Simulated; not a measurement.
# Computed properties of LuP (honeycomb monolayer)

All numbers come from a PAW code. Non-magnetic throughout. Whether this structure exists isn't addressed.

Structure: LuP as a honeycomb monolayer, at its r2SCAN minimum. The sheet's in-plane cell has a = 4.458 Å, b = 4.458 Å (γ = 120.0°), and its outermost atoms lie 0.00 Å apart along the normal. Lu has 3 P at 2.57 Å; P has 3 Lu at 2.57 Å.

```xyz
2
Lattice="4.4583 0.0000 0.0000 -2.2291 3.8610 0.0000 0.0000 0.0000 24.6000" Properties=species:S:1:pos:R:3 pbc="T T F"
Lu    0.0000    2.5740    8.1989
P     2.2291    1.2870    8.2011
```
The sheet repeats along a and b alone.

Relaxed lattice by functional, symmetry kept:
```json
{"functional": "PBE", "k mesh": "6×6×1", "a (Å)": "4.475", "thickness (Å)": "0.00"}
{"functional": "r2SCAN", "k mesh": "6×6×1", "a (Å)": "4.458", "thickness (Å)": "0.00"}
{"functional": "PBEsol", "k mesh": "6×6×1", "a (Å)": "4.432", "thickness (Å)": "0.00"}
{"functional": "LDA", "k mesh": "6×6×1", "a (Å)": "4.395", "thickness (Å)": "0.00"}
{"functional": "HSE06", "k mesh": "6×6×1", "a (Å)": "4.475", "thickness (Å)": "0.00"}
```

On this one geometry the levels give:

| level | k mesh | gap (eV) | kind | edges | least direct gap (eV) |
| --- | --- | --- | --- | --- | --- |
| LDA | 6×6×1 | 1.59 | indirect | M → Γ | 1.94 |
| PBE | 6×6×1 | 1.76 | indirect | M → Γ | 2.10 |
| PBE+SOC | 6×6×1 | 1.77 | indirect | M → Γ | 2.10 |
| r2SCAN | 6×6×1 | 2.20 | indirect | M → Γ | 2.54 |
| HSE06 | 6×6×1 | 2.65 | indirect | M → Γ | 2.95 |
| HSE06+SOC | 6×6×1 | 2.67 | indirect | M → Γ | 2.96 |
| PBE0 | 6×6×1 | 3.36 | indirect | M → Γ | 3.68 |
| r2SCAN0 | 6×6×1 | 3.60 | indirect | M → Γ | 3.93 |

PBE: smearing of 0.02 eV; the others have fixed occupations.
Wave cutoffs: 420 eV, 500 eV (r2SCAN, r2SCAN0). Set aside, since their points miss a band edge that the other levels read or their mesh is too coarse: LC-ωPBE.

HSE06 gives an indirect gap of 2.65 eV, from M to Γ; the least direct gap is 2.95 eV at Γ. Spin-orbit coupling changes the PBE gap by +0.01 eV, to 1.77 eV. Spin-orbit coupling changes the HSE06 gap by +0.01 eV, to 2.67 eV.

r2SCAN covers 50 % of the step from PBE to HSE06. Spin-orbit coupling moves the least or the direct gap by up to 0.01 eV, so it can be left out where a tenth of an eV counts. Among these functionals the gap stays indirect.

Only the levels marked +SOC include spin-orbit coupling.

The meshes of the hybrids are coarse, so their gaps aren't converged to the digits shown.

Time and hardware: 13 timed runs behind this (inputs of 2 atoms) needed 3.1 to 51 s of wall time each (median 6.5 s), on 2 threads of AMD EPYC 7R13 (Zen 3), plus one NVIDIA H100 GPU for 10 of the runs. Among them: LDA single point, 3.8 s on 2 threads; r2SCAN relaxation, 5.2 s on one NVIDIA H100 GPU, with 2 threads; LDA relaxation, 5.9 s on one NVIDIA H100 GPU, with 2 threads; r2SCAN single point, 9.6 s on 2 threads; PBE0 single point, 25 s on one NVIDIA H100 GPU, with 2 threads; HSE06 relaxation, 51 s on one NVIDIA H100 GPU, with 2 threads. Each time covers all that its run computed. The hosts were shared, so the times are rough. The program was a development build.
